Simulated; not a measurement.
La₃ScN₄, ordered on the wurtzite lattice with 8 atoms a cell, 8 atoms and 64 valence electrons in a cell of about 158 Å³, was run 8 times in a PAW code, each time on 4 threads of AMD EPYC 9R45 96-Core Processor (Zen 5), on a shared host.

| run | k mesh | irreducible k | cutoff (eV) | plane waves | bands | SCF iterations | wall time | peak host memory (GiB) |
| --- | --- | --- | --- | --- | --- | --- | --- | --- |
| relaxation, PBE | 4×6×4 | 40 | 420 | 3131 | 40 | 89 | 34 s | 0.7 |
| relaxation, r2SCAN | 4×6×4 | 40 | 500 | 4043 | 40 | 47 | ? | ? |
| bands, PBE | 4×6×4 | 40 | 420 | 3109 | 38 | 9 | 5.4 s | 0.74 |
| single point, r2SCAN | 4×6×4 | 40 | 500 | 4043 | 38 | 9 | ? | ? |
| single point, HSE06 | 4×4×2 | 18 | 420 | 3109 | 38 | 21 | 80 s | 2.9 |
| single point, PBE+SOC | 4×6×4 | 40 | 420 | 3109 | 76 | 12 | ? | ? |
| field response, r2SCAN | 4×6×4 | 52 | 500 | 4043 | 40 | 18 | ? | ? |
| single point, PBE0 | 4×4×2 | 18 | 420 | 3109 | 38 | 25 | 82 s | 2.9 |

(1) Estimate the missing times and memories.

Results:

(1)
```json
{"run": "relaxation, r2SCAN", "wall time": "30 s", "peak host memory (GiB)": "0.94"}
{"run": "single point, r2SCAN", "wall time": "6.6 s", "peak host memory (GiB)": "0.9"}
{"run": "single point, PBE+SOC", "wall time": "26 s", "peak host memory (GiB)": "2.2"}
{"run": "field response, r2SCAN", "wall time": "110 s", "peak host memory (GiB)": "3.2"}
```

Only the levels marked +SOC include spin-orbit coupling.
